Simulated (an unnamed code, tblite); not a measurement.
# Bi with GFN1-xTB from a Python script

These are simulated results from tblite 0.8.0, not measurements. The cell was built from a prototype and was relaxed with r2SCAN in plane waves (unnamed code). It may be hypothetical. It is a single sheet, repeated along a and b, with vacuum along c. All runs are without spin polarisation.

In-plane lattice: a = 4.315 Å, b = 4.315 Å, γ = 120.0°; thickness between the outer nuclei 1.71 Å. Bi is surrounded by 3 Bi at 3.02 Å.

tblite solves periodic systems at the zone centre alone, so the script builds a cluster of 3×3×1 conventional cells (18 atoms), which folds in a coarse mesh of k points.

The script, run.py:

```python
import json
from ase import Atoms
from ase.build import make_supercell
from ase.units import Bohr, GPa, Hartree
from tblite.interface import Calculator

atoms = Atoms(['Bi', 'Bi'],
              cell=[[4.314896, 0.0, 0.0], [-2.157448, 3.73681, 0.0], [0.0, 0.0, 27.05307]],
              scaled_positions=[[0.333333, 0.666667, 0.312744], [0.666667, 0.333333, 0.375775]],
              pbc=True)
cluster = make_supercell(atoms, [[3, 0, 0], [0, 3, 0], [0, 0, 1]])
calc = Calculator('GFN1-xTB', cluster.numbers, cluster.positions / Bohr, lattice=cluster.cell[:] / Bohr, periodic=cluster.pbc)
calc.set('temperature', 0.02 / Hartree)
calc.set('max-iter', 150)
res = calc.singlepoint()
levels = res.get('orbital-energies') * Hartree
nv = round(res.get('orbital-occupations').sum() / 2)
cells = len(cluster) // len(atoms)
out = {'energy_per_cell': res.get('energy') * Hartree / cells, 'homo': levels[nv - 1], 'lumo': levels[nv],
       'stress': (-res.get('virial') * Hartree / cluster.get_volume() / GPa).tolist(), 'charges': res.get('charges')[:len(atoms)].tolist(), 'electrons': 2 * nv / cells}
json.dump(out, open('results.json', 'w'))
for key, value in out.items():
    print(key, value)
```

Command: `python run.py`.

The log:

```
------------------------------------------------------------
  cycle        total energy    energy error   density error
------------------------------------------------------------
      1     -40.09536160545  -4.0043196E+01   7.2236833E-03
      2     -40.09536940969  -7.8042454E-06   4.1334107E-03
      3     -40.09537318967  -3.7799783E-06   1.9415815E-06
      4     -40.09537318967  -8.5265128E-13   1.7367481E-08
------------------------------------------------------------

energy_per_cell -121.22785307280361
homo -6.733244510453525
lumo -3.7851787051981556
stress [[0.15458307506953853, 1.0871863272319153e-05, -2.0566336100592913e-05], [1.087186327233326e-05, 0.15459400653445207, 1.135713390616426e-05], [-2.0566336100596874e-05, 1.1357133906151595e-05, -0.15329687239175305]]
charges [4.391879304677104e-09, 4.391939700809644e-09]
electrons 10.0
```

The cycle table is in hartree for the whole cluster, and the lines after it are in eV (the energy for one cell). The printed stress is in GPa and positive in compression, and the pressure is its mean diagonal, here averaged over the vacuum too.

GFN1-xTB gives a gap of 2.95 eV. On the same cell, plane-wave PBE (unnamed code, 12×12×1 k points and the special points) gives a gap of 0.60 eV and r2SCAN a gap of 0.88 eV; on shared hosts these took about 11 and 28 core-seconds on the 2-atom cell. Spin-orbit coupling, left out in all these runs, can cut or reorder the gap by tenths of an eV, up to about 1 eV with Pb or Bi. xTB was fitted to molecules, so gaps, charges and pressures of solids can be far off, and the gap also depends on the size of the cluster.

xTB was fitted mostly to molecules, and a small cluster samples few k points, so gaps, pressures and kinks along a curve can be far from a solid's.

Spin-orbit coupling is left out; in compounds of Pb, Bi, Tl or Hg it can lower a gap by up to about 1 eV, split its edges or invert the bands.
